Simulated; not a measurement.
**KF (Pm-3m): converging a phonon calculation**

How do the frequencies of KF (Pm-3m) move with q mesh, k mesh and cutoff?

Method: DFT LDA, scalar-relativistic, plane waves, PAW; PAW set soft_1.

Report form: the programs' logs are mostly left out.

## (1) Starting point

Symmetry: Pm-3m, No. 221, cubic system. Conventional cell: a = 3.083 Å, b = 3.083 Å, c = 3.083 Å, α = 90.00°, β = 90.00°, γ = 90.00°. Nearest to K lie 8 F at 2.67 Å. Nearest to F lie 8 K at 2.67 Å. Farther neighbours and most contacts between anions are not listed.

## (2) Relaxing to small forces for the phonons

Phonons need a cell at rest on their own settings, so the relaxation is repeated with tight tolerances on forces and stress, using the mesh and the filling of the phonon run that follows.

Input file input.yaml:

```yaml
crystal:
  lattice:
    - [3.0831865733, 0.0, 0.0]
    - [0.0, 3.0831865733, 0.0]
    - [0.0, 0.0, 3.0831865733]
  atoms:
    - { symbol: K, position: [0.0, 0.0, 0.0] }
    - { symbol: F, position: [0.5, 0.5, 0.5] }
kpoints:
  mp_grid: { grid: [8, 8, 8] }
hamiltonian:
  xc: lda
  pseudopotentials: { kind: paw, paw: { folder: soft_1 }, xc_functional: pbe }
scf:
  occupations: { method: fixed }
output:
  forces: true
  stress: true
  eigenvalues: true
  write_density: true
  write_potential: true
  elf: true
  volumetric_format: npy
relax:
  adjacent_minimum: "off"
  f_tol: 0.001
  max_steps: 60
  cell: { stress_tol: 0.01 }
```

Launch:

```sh
> dft run input.yaml --threads 4 --pin off --max-ram 10240MiB --backend cpu --events-out ev --progress --plain --runs-dir out
```

It took 0.6 s on 4 threads of Arm Neoverse V2, shared host; peak memory 0.33 GiB.

Little changed from the start: no atom moved by 0.005 Å and no cell edge by 0.1 %.

Numbers from this step:

* pressure: -2.47e-4 GPa
* gap on the k-mesh: 7.220 eV
* volume per atom: 14.65 Å³
* direct gap on mesh: 7.222 eV

Electrostatic potential energy in the ac plane at fractional y = 0.000, with atoms of K within 0.2 Å of it. With pseudopotentials it is smooth inside the atoms' cores, unlike the true potential.

Ten even steps from '0' (-42 eV) to '9' (11 eV):
```
0002578999875200
0013689999986310
2235789999987532
5567899999998765
7788999999999887
8899999999999998
9999999999999999
9999999999999999
9999999999999999
8899999999999998
7788999999999887
5567899999998765
2235789999987532
0013689999986310
0002578999875200
0002578999875200
```
Columns run along a (3.1 Å; values clipped at the 3rd and 97th percentile), rows up along c (3.1 Å). Atoms in or near the plane, at fractional coordinates: K at (0.00, 0.00).

ELF in the ac plane at fractional y = 0.000, with atoms of K within 0.2 Å of it. It is the smooth field of the valence electrons, not physical close to the nuclei.

Ten even steps from '_' (0.01) to '@' (0.88):
```
##%%@@@@@@%%--______--%%@@@@@@%%
@@@@@@@@@@##::______::##@@@@@@@@
@@@@@@@@%%==..______..==%%@@@@@@
@@@@@@%%++..__________..++%%@@@@
%%%%##==..______________..==##%%
==--::..__________________..::--
________________________________
________________________________
________________________________
==--::..__________________..::--
%%%%##==..______________..==##%%
@@@@@@%%++..__________..++%%@@@@
@@@@@@@@%%==..______..==%%@@@@@@
@@@@@@@@@@##::______::##@@@@@@@@
##%%@@@@@@%%--______--%%@@@@@@%%
++##@@@@@@%%==______==%%@@@@@@##
```
Columns run along a (3.1 Å), rows up along c (3.1 Å). Atoms in or near the plane, at fractional coordinates: K at (0.00, 0.00).

Valence density in the ac plane at fractional y = 0.000, with atoms of K within 0.2 Å of it. It is the smooth field of the valence electrons, not physical close to the nuclei.

Ten even steps from '0' (0.0 e/Å³) to '9' (4.3 e/Å³):
```
9985210000012589
9864100000001468
6542100000001245
2211000000000112
1100000000000001
0000000000000000
0000000000000000
0000000000000000
0000000000000000
0000000000000000
1100000000000001
2211000000000112
6542100000001245
9864100000001468
9985210000012589
9996210000012699
```
Columns run along a (3.1 Å), rows up along c (3.1 Å). Atoms in or near the plane, at fractional coordinates: K at (0.00, 0.00).

The forces vanish by symmetry and the pressure is 0.000 GPa, within the tolerances set. The cell now holds 14.65 Å³/atom.

## (3) Phonons on a q mesh

Stability and thermal properties need the whole zone. Linear response on a 4×4×4 q mesh gives force constants as far as a supercell of that size would, and the tensors from the zone-centre run are typed in so that the long-range dipole term is interpolated apart.

input.yaml, the sections that differ from step 2:

```yaml
output:
  eigenvalues: true
phonons:
  method: dfpt
  qmesh: [4, 4, 4]
  temperatures: { t_max: 1000, t_step: 50 }
  qpath:
    path:
      - [[0.0, 0.0, 0.0], [0.0, 0.5, 0.0], [0.5, 0.5, 0.0], [0.0, 0.0, 0.0], [0.5, 0.5, 0.5], [0.0, 0.5, 0.0]]
      - [[0.5, 0.5, 0.5], [0.5, 0.5, 0.0]]
    npoints: 10
  non_analytic_term:
    high_frequency_dielectric_tensor: [[2.312, 0.0, 0.0], [0.0, 2.312, 0.0], [0.0, 0.0, 2.312]]
    born_effective_charges:
      - { species: K, tensor: [[1.1926, 0.0, 0.0], [0.0, 1.1926, 0.0], [0.0, 0.0, 1.1926]] }
      - { species: F, tensor: [[-1.1926, 0.0, 0.0], [0.0, -1.1926, 0.0], [0.0, 0.0, -1.1926]] }
    source: "zone-centre run at this cell"
# crystal, kpoints, hamiltonian, scf: as in step 2
# relax: removed
```

Wall time 32 s (4 threads); peak memory 0.63 GiB; 2.1 min of CPU time.

Numbers from this step:

| Property | Result |
| --- | --- |
| sum-rule residual before enforcement | 6.59e-5 eV/Å² |
| lowest frequency on the path | 0 cm⁻¹ |
| point group | m-3m |
| highest frequency on the path or at a solved wavevector | 336.9 cm⁻¹ |
| mean frequency | 175.6 cm⁻¹ |
| Debye temperature (second moment) | 344 K |
| logarithmic mean frequency | 164.2 cm⁻¹ |
| highest optical mode at the zone centre (no LO-TO term) | 180.8 cm⁻¹ |
| lowest optical zone-centre mode | 180.8 cm⁻¹ |
| lowest mode on the q mesh (acoustic modes at Γ apart) | 56.95 cm⁻¹ |
| zero-point energy per atom | 32.66 meV |
| heat capacity at 300 K | 23.39 J/(mol atoms K) |
| vibrational entropy at 300 K | 31.69 J/(mol atoms K) |

Frequencies (cm⁻¹) solved at each irreducible wavevector; negative means imaginary. Frequencies by wavevector, by row:

| q in reciprocal lattice units | star | mode 1 | mode 2 | mode 3 | mode 4 | mode 5 | mode 6 |
| --- | --- | --- | --- | --- | --- | --- | --- |
| 0 0 0 | 1 | 0 | 0 | 0 | 180.8 | 180.8 | 180.8 |
| 0 0 0.25 | 6 | 57 | 57 | 151.4 | 170.1 | 170.1 | 324.3 |
| 0 0 -0.5 | 3 | 87 | 87 | 155.4 | 155.4 | 234.5 | 295.3 |
| 0 0.25 0.25 | 12 | 66.1 | 131.4 | 159.9 | 164.3 | 207.6 | 281.9 |
| 0 0.25 -0.5 | 12 | 78 | 147.1 | 150.8 | 193.7 | 214.5 | 261.1 |
| 0 -0.5 -0.5 | 3 | 67.9 | 138.2 | 182.8 | 182.8 | 231.1 | 231.1 |
| 0.25 0.25 0.25 | 8 | 134.2 | 134.2 | 164.1 | 202 | 202 | 250 |
| 0.25 0.25 -0.5 | 12 | 136.6 | 147.4 | 188.4 | 196.3 | 201.7 | 244 |
| 0.25 -0.5 -0.5 | 6 | 133.2 | 178.3 | 178.3 | 193.6 | 230 | 230 |
| -0.5 -0.5 -0.5 | 1 | 172.5 | 172.5 | 172.5 | 229.8 | 229.8 | 229.8 |

Interpolated from a 4×4×4 q mesh, with the LO-TO term (at Γ the limit along the path; where Γ stands inside the path, tables give the limit on arrival). The phonon branches at the labelled points (cm⁻¹):

| point | branch 1 | branch 2 | branch 3 | branch 4 | branch 5 | branch 6 |
| --- | --- | --- | --- | --- | --- | --- |
| Γ | 0 | 0 | 0 | 181 | 181 | 337 |
| halfway | 57 | 57 | 151 | 170 | 170 | 324 |
| X | 87 | 87 | 155 | 155 | 234 | 295 |
| halfway | 78 | 147 | 151 | 194 | 214 | 261 |
| M | 68 | 138 | 183 | 183 | 231 | 231 |
| halfway | 66 | 131 | 160 | 164 | 208 | 282 |
| Γ | 0 | 0 | 0 | 181 | 181 | 337 |
| halfway | 134 | 134 | 164 | 202 | 202 | 250 |
| R | 172 | 172 | 172 | 230 | 230 | 230 |
| halfway | 137 | 147 | 188 | 196 | 202 | 244 |
| X | 87 | 87 | 155 | 155 | 234 | 295 |
| jump to R | 172 | 172 | 172 | 230 | 230 | 230 |
| halfway | 133 | 178 | 178 | 194 | 230 | 230 |
| M | 68 | 138 | 183 | 183 | 231 | 231 |

Symmetry leaves 10 wavevectors to solve. The lowest mode among them, the acoustic zeros apart, lies at q = (0, 0, 0.25) and is real, 57.0 cm⁻¹.

## (4) Another q mesh, q mesh 2×2×2

The q mesh is changed to 2×2×2, to see how far the force constants must reach.

Changes to input.yaml since step 3:

```diff
@@ -19,3 +19,3 @@
   method: dfpt
-  qmesh: [4, 4, 4]
+  qmesh: [2, 2, 2]
   temperatures: { t_max: 1000, t_step: 50 }
```

Elapsed: 6.8 s, on 4 threads; peak memory 0.49 GiB.

Numbers from this step:

```
mean frequency                                        : 174.9 cm⁻¹
lowest mode on the q mesh (acoustic modes at Γ apart) : 67.93 cm⁻¹
```

Frequencies (cm⁻¹) solved at each irreducible wavevector; negative means imaginary. Frequencies by wavevector, by row:

| q in reciprocal lattice units | star | mode 1 | mode 2 | mode 3 | mode 4 | mode 5 | mode 6 |
| --- | --- | --- | --- | --- | --- | --- | --- |
| 0 0 0 | 1 | 0 | 0 | 0 | 180.8 | 180.8 | 180.8 |
| 0 0 -0.5 | 3 | 87 | 87 | 155.4 | 155.4 | 234.5 | 295.3 |
| 0 -0.5 -0.5 | 3 | 67.9 | 138.2 | 182.8 | 182.8 | 231.1 | 231.1 |
| -0.5 -0.5 -0.5 | 1 | 172.5 | 172.5 | 172.5 | 229.8 | 229.8 | 229.8 |

Interpolated from a 2×2×2 q mesh, rough between the solved points, with the LO-TO term (at Γ the limit along the path; where Γ stands inside the path, tables give the limit on arrival). The phonon branches at the labelled points (cm⁻¹):

| point | branch 1 | branch 2 | branch 3 | branch 4 | branch 5 | branch 6 |
| --- | --- | --- | --- | --- | --- | --- |
| Γ | 0 | 0 | 0 | 181 | 181 | 337 |
| halfway | 56 | 56 | 150 | 170 | 170 | 325 |
| X | 87 | 87 | 155 | 155 | 234 | 295 |
| halfway | 78 | 147 | 150 | 195 | 213 | 260 |
| M | 68 | 138 | 183 | 183 | 231 | 231 |
| halfway | 66 | 129 | 160 | 162 | 211 | 282 |
| Γ | 0 | 0 | 0 | 181 | 181 | 337 |
| halfway | 129 | 129 | 166 | 200 | 200 | 253 |
| R | 172 | 172 | 172 | 230 | 230 | 230 |
| halfway | 135 | 146 | 184 | 191 | 208 | 244 |
| X | 87 | 87 | 155 | 155 | 234 | 295 |
| jump to R | 172 | 172 | 172 | 230 | 230 | 230 |
| halfway | 132 | 177 | 177 | 190 | 230 | 230 |
| M | 68 | 138 | 183 | 183 | 231 | 231 |

The mean frequency is 174.9 cm⁻¹, -0.7 cm⁻¹ against the base run.

On this path the spectrum ends at 337 cm⁻¹ (at Γ). No branch goes imaginary on this path.

## (5) Another q mesh, k-mesh 9×9×9, q mesh 3×3×3

The q mesh is changed to 3×3×3, to see how far the force constants must reach; the k mesh is 9×9×9, against 8×8×8 in the base run, so that the q mesh divides it.

Changes to input.yaml since step 4:

```diff
@@ -9,3 +9,3 @@
 kpoints:
-  mp_grid: { grid: [8, 8, 8] }
+  mp_grid: { grid: [9, 9, 9] }
 hamiltonian:
@@ -19,3 +19,3 @@
   method: dfpt
-  qmesh: [2, 2, 2]
+  qmesh: [3, 3, 3]
   temperatures: { t_max: 1000, t_step: 50 }
```

Wall time 16 s (4 threads); peak memory 0.66 GiB.

Frequencies (cm⁻¹) solved at each irreducible wavevector; negative means imaginary. Frequencies by wavevector, by row:

| q in reciprocal lattice units | star | mode 1 | mode 2 | mode 3 | mode 4 | mode 5 | mode 6 |
| --- | --- | --- | --- | --- | --- | --- | --- |
| 0 0 0 | 1 | 0 | 0 | 0 | 180.8 | 180.8 | 180.8 |
| 0 0 0.3333 | 6 | 72 | 72 | 163.6 | 163.6 | 191.2 | 314.1 |
| 0 0.3333 0.3333 | 12 | 72.1 | 148.6 | 159.6 | 189.6 | 219.7 | 250.4 |
| 0.3333 0.3333 0.3333 | 8 | 157 | 157 | 175.1 | 215 | 215 | 224 |

The mean frequency is 175.5 cm⁻¹, -0.1 cm⁻¹ against the base run, whose k mesh differs too.

## (6) Another q mesh, k-mesh 12×12×12, q mesh 6×6×6

The q mesh is changed to 6×6×6, to see how far the force constants must reach; the k mesh is 12×12×12, against 8×8×8 in the base run, so that the q mesh divides it.

Changes to input.yaml since step 5:

```diff
@@ -9,3 +9,3 @@
 kpoints:
-  mp_grid: { grid: [9, 9, 9] }
+  mp_grid: { grid: [12, 12, 12] }
 hamiltonian:
@@ -19,3 +19,3 @@
   method: dfpt
-  qmesh: [3, 3, 3]
+  qmesh: [6, 6, 6]
   temperatures: { t_max: 1000, t_step: 50 }
```

It took 4.5 min on 4 threads; peak memory 1.7 GiB; 18 min of CPU time.

Frequencies (cm⁻¹) solved at each irreducible wavevector; negative means imaginary. Frequencies by wavevector, by row:

| q in reciprocal lattice units | star | mode 1 | mode 2 | mode 3 | mode 4 | mode 5 | mode 6 |
| --- | --- | --- | --- | --- | --- | --- | --- |
| 0 0 0 | 1 | 0 | 0 | 0 | 180.8 | 180.8 | 180.8 |
| 0 0 0.1667 | 6 | 39.2 | 39.2 | 104.9 | 175.8 | 175.8 | 331.4 |
| 0 0 0.3333 | 6 | 72.1 | 72.1 | 163.6 | 163.6 | 191.2 | 314.1 |
| 0 0 -0.5 | 3 | 87 | 87 | 155.4 | 155.4 | 234.5 | 295.3 |
| 0 0.1667 0.1667 | 12 | 50.8 | 93.7 | 120.6 | 170.8 | 194.7 | 310.9 |
| 0 0.1667 0.3333 | 24 | 71.6 | 114.2 | 158.9 | 186 | 190.8 | 291.2 |
| 0 0.1667 -0.5 | 12 | 82.6 | 124.1 | 151.3 | 177.6 | 223.5 | 278.3 |
| 0 0.3333 0.3333 | 12 | 72.1 | 148.6 | 159.6 | 189.6 | 219.7 | 250.4 |
| 0 0.3333 -0.5 | 12 | 73.2 | 142.7 | 170.9 | 193.7 | 218.6 | 244.3 |
| 0 -0.5 -0.5 | 3 | 67.9 | 138.2 | 182.8 | 182.8 | 231.1 | 231.1 |
| 0.1667 0.1667 0.1667 | 8 | 98.6 | 98.6 | 128.8 | 190.8 | 190.8 | 292.3 |
| 0.1667 0.1667 0.3333 | 24 | 108.9 | 117 | 182.1 | 183.2 | 189.6 | 273.1 |
| 0.1667 0.1667 -0.5 | 12 | 114.5 | 125 | 174.2 | 177.1 | 214.2 | 265.3 |
| 0.1667 0.3333 0.3333 | 24 | 110.9 | 159 | 176.6 | 184.2 | 217.9 | 240.8 |
| 0.1667 0.3333 -0.5 | 24 | 110.7 | 167.1 | 171.5 | 190.7 | 216.3 | 240.2 |
| 0.1667 -0.5 -0.5 | 6 | 106.4 | 169.5 | 180.8 | 180.8 | 230.4 | 230.4 |
| 0.3333 0.3333 0.3333 | 8 | 157 | 157 | 175.1 | 215 | 215 | 224 |
| 0.3333 0.3333 -0.5 | 12 | 155.6 | 161.6 | 181 | 213.8 | 213.8 | 232.7 |
| 0.3333 -0.5 -0.5 | 6 | 154.5 | 175.6 | 175.6 | 213.3 | 229.8 | 229.8 |
| -0.5 -0.5 -0.5 | 1 | 172.5 | 172.5 | 172.5 | 229.9 | 229.9 | 229.9 |

The mean frequency is 175.6 cm⁻¹, +0.0 cm⁻¹ against the base run, whose k mesh differs too.

## (7) Side by side

Times are for 4 threads of Arm Neoverse V2, shared host. Results by setting:

| no. | q mesh | k-mesh | mean frequency (cm⁻¹) | lowest frequency on the path (cm⁻¹) | time | memory (GiB) |
| --- | --- | --- | --- | --- | --- | --- |
| 1 | 2×2×2 | 8×8×8 | 174.9 | 0 | 6.8 s | 0.49 |
| 2 | 3×3×3 | 9×9×9 | 175.5 | 0 | 16 s | 0.66 |
| 3 | 6×6×6 | 12×12×12 | 175.6 | 0 | 4.5 min | 1.7 |

The runs together. Phonon density of states against wavenumber; read off at these points; values in 1/cm⁻¹/cell:

| wavenumber (cm⁻¹) | 2×2×2, 8×8×8 | 3×3×3, 9×9×9 | 6×6×6, 12×12×12 |
| --- | --- | --- | --- |
| 2 | 1.0e-5 | 1.0e-5 | 1.0e-5 |
| 18 | 2.8e-4 | 2.6e-4 | 2.6e-4 |
| 32 | 0.00127 | 0.00122 | 0.00124 |
| 52 | 0.00405 | 0.00381 | 0.00379 |
| 68 | 0.00973 | 0.00924 | 0.00914 |
| 82 | 0.0246 | 0.0244 | 0.0241 |
| 98 | 0.0178 | 0.0177 | 0.0174 |
| 112 | 0.0160 | 0.0158 | 0.0160 |
| 132 | 0.0164 | 0.0163 | 0.016 |
| 148 | 0.0300 | 0.0289 | 0.0288 |
| 162 | 0.0469 | 0.0455 | 0.0462 |
| 178 | 0.0642 | 0.062 | 0.0612 |
| 188 | 0.0536 | 0.0537 | 0.0537 |
| 192 | 0.0501 | 0.0539 | 0.0533 |
| 208 | 0.0309 | 0.0311 | 0.0306 |
| 212 | 0.0345 | 0.0330 | 0.0335 |
| 228 | 0.0280 | 0.0271 | 0.0360 |
| 232 | 0.0375 | 0.0408 | 0.0310 |
| 242 | 0.0137 | 0.0135 | 0.0133 |
| 258 | 0.0101 | 0.00993 | 0.00998 |
| 272 | 0.00898 | 0.00887 | 0.00901 |
| 288 | 0.00847 | 0.00839 | 0.00858 |
| 308 | 0.0053 | 0.00526 | 0.00525 |
| 322 | 0.00337 | 0.00333 | 0.00327 |
| 338 | 1.0e-4 | 1.2e-4 | 1.5e-4 |

The runs together, line C_V. C_V against temperature; values in J/mol-atom/K:

| temperature (K) | 2×2×2, 8×8×8 | 3×3×3, 9×9×9 | 6×6×6, 12×12×12 |
| --- | --- | --- | --- |
| 0 | 0 | 0 | 0 |
| 50 | 5.83 | 5.75 | 5.74 |
| 100 | 15.1 | 15.1 | 15.1 |
| 150 | 19.6 | 19.6 | 19.6 |
| 200 | 21.7 | 21.7 | 21.7 |
| 250 | 22.8 | 22.8 | 22.8 |
| 300 | 23.4 | 23.4 | 23.4 |
| 350 | 23.8 | 23.8 | 23.8 |
| 400 | 24.1 | 24.0 | 24.0 |
| 450 | 24.2 | 24.2 | 24.2 |
| 500 | 24.4 | 24.4 | 24.4 |
| 550 | 24.5 | 24.5 | 24.5 |
| 600 | 24.5 | 24.5 | 24.5 |
| 650 | 24.6 | 24.6 | 24.6 |
| 700 | 24.6 | 24.6 | 24.6 |
| 750 | 24.7 | 24.7 | 24.7 |
| 800 | 24.7 | 24.7 | 24.7 |
| 850 | 24.7 | 24.7 | 24.7 |
| 900 | 24.8 | 24.8 | 24.8 |
| 950 | 24.8 | 24.8 | 24.8 |
| 1000 | 24.8 | 24.8 | 24.8 |

## (8) Another k mesh, k-mesh 2×2×2, q mesh 2×2×2

The k mesh is changed to 2×2×2 on a small fixed q mesh, to find the coarsest that serves.

input.yaml, the sections that differ from step 6:

```yaml
kpoints:
  mp_grid: { grid: [2, 2, 2] }
phonons:
  method: dfpt
  dielectric: true
  rigid_motions: translations
  qmesh: [2, 2, 2]
  temperatures: { t_max: 1000, t_step: 50 }
  qpath:
    path:
      - [[0.0, 0.0, 0.0], [0.0, 0.5, 0.0], [0.5, 0.5, 0.0], [0.0, 0.0, 0.0], [0.5, 0.5, 0.5], [0.0, 0.5, 0.0]]
      - [[0.5, 0.5, 0.5], [0.5, 0.5, 0.0]]
    npoints: 10
# crystal, hamiltonian, scf, output: as in step 6
```

The job ended after 3.1 s (4 threads; peak memory 0.41 GiB; 9.3 s of CPU time).

The run finished; it serves as a test, and its numbers are not taken as the result.

## (9) Another k mesh, k-mesh 4×4×4, q mesh 2×2×2

The k mesh is changed to 4×4×4 on a small fixed q mesh, to find the coarsest that serves.

Changes to input.yaml since step 8:

```diff
@@ -9,3 +9,3 @@
 kpoints:
-  mp_grid: { grid: [2, 2, 2] }
+  mp_grid: { grid: [4, 4, 4] }
 hamiltonian:
```

It took 3.8 s on 4 threads; peak memory 0.4 GiB.

The run finished; it serves as a test, and its numbers are not taken as the result.

## (10) Another k mesh, k-mesh 6×6×6, q mesh 2×2×2

The k mesh is changed to 6×6×6 on a small fixed q mesh, to find the coarsest that serves.

Changes to input.yaml since step 9:

```diff
@@ -9,3 +9,3 @@
 kpoints:
-  mp_grid: { grid: [4, 4, 4] }
+  mp_grid: { grid: [6, 6, 6] }
 hamiltonian:
```

Elapsed: 4.7 s, on 4 threads; peak memory 0.44 GiB.

The highest optical mode at the zone centre (no LO-TO term) is 180.8 cm⁻¹, +0.0 cm⁻¹ against the base run.

## (11) Another k mesh, q mesh 2×2×2

The k mesh is changed to 8×8×8 on a small fixed q mesh, to find the coarsest that serves.

Changes to input.yaml since step 10:

```diff
@@ -9,3 +9,3 @@
 kpoints:
-  mp_grid: { grid: [6, 6, 6] }
+  mp_grid: { grid: [8, 8, 8] }
 hamiltonian:
```

Elapsed: 7.9 s, on 4 threads; peak memory 0.49 GiB.

Frequencies (cm⁻¹) solved at each irreducible wavevector; negative means imaginary. Frequencies by wavevector, by row:

| q in reciprocal lattice units | star | mode 1 | mode 2 | mode 3 | mode 4 | mode 5 | mode 6 |
| --- | --- | --- | --- | --- | --- | --- | --- |
| 0 0 0 | 1 | 0 | 0 | 0 | 180.8 | 180.8 | 180.8 |
| 0 0 -0.5 | 3 | 87 | 87 | 155.4 | 155.4 | 234.5 | 295.3 |
| 0 -0.5 -0.5 | 3 | 67.9 | 138.2 | 182.8 | 182.8 | 231.1 | 231.1 |
| -0.5 -0.5 -0.5 | 1 | 172.5 | 172.5 | 172.5 | 229.8 | 229.8 | 229.8 |

The highest optical mode at the zone centre (no LO-TO term) is 180.8 cm⁻¹, +0.0 cm⁻¹ against the base run.

## (12) Another k mesh, k-mesh 12×12×12, q mesh 2×2×2

The k mesh is changed to 12×12×12 on a small fixed q mesh, to find the coarsest that serves.

Changes to input.yaml since step 11:

```diff
@@ -9,3 +9,3 @@
 kpoints:
-  mp_grid: { grid: [8, 8, 8] }
+  mp_grid: { grid: [12, 12, 12] }
 hamiltonian:
```

Run time: 19 s. Hardware: 4 threads; peak memory 0.68 GiB.

Frequencies (cm⁻¹) solved at each irreducible wavevector; negative means imaginary. Frequencies by wavevector, by row:

| q in reciprocal lattice units | star | mode 1 | mode 2 | mode 3 | mode 4 | mode 5 | mode 6 |
| --- | --- | --- | --- | --- | --- | --- | --- |
| 0 0 0 | 1 | 0 | 0 | 0 | 180.8 | 180.8 | 180.8 |
| 0 0 -0.5 | 3 | 87 | 87 | 155.4 | 155.4 | 234.5 | 295.3 |
| 0 -0.5 -0.5 | 3 | 67.9 | 138.2 | 182.8 | 182.8 | 231.1 | 231.1 |
| -0.5 -0.5 -0.5 | 1 | 172.5 | 172.5 | 172.5 | 229.9 | 229.9 | 229.9 |

The highest optical mode at the zone centre (no LO-TO term) is 180.8 cm⁻¹, +0.0 cm⁻¹ against the base run.

(Continued in part 2 of 2.)

[Logs are printed without paths, hosts, clocks, repeated set-up lines and the standing remarks that a program may print on its own settings, such as how far it seeks lower states.]

[Hosts, paths, dates, database ids (printed as entryN), source tags and the programs' standing remarks are cut or masked in the printed files.]
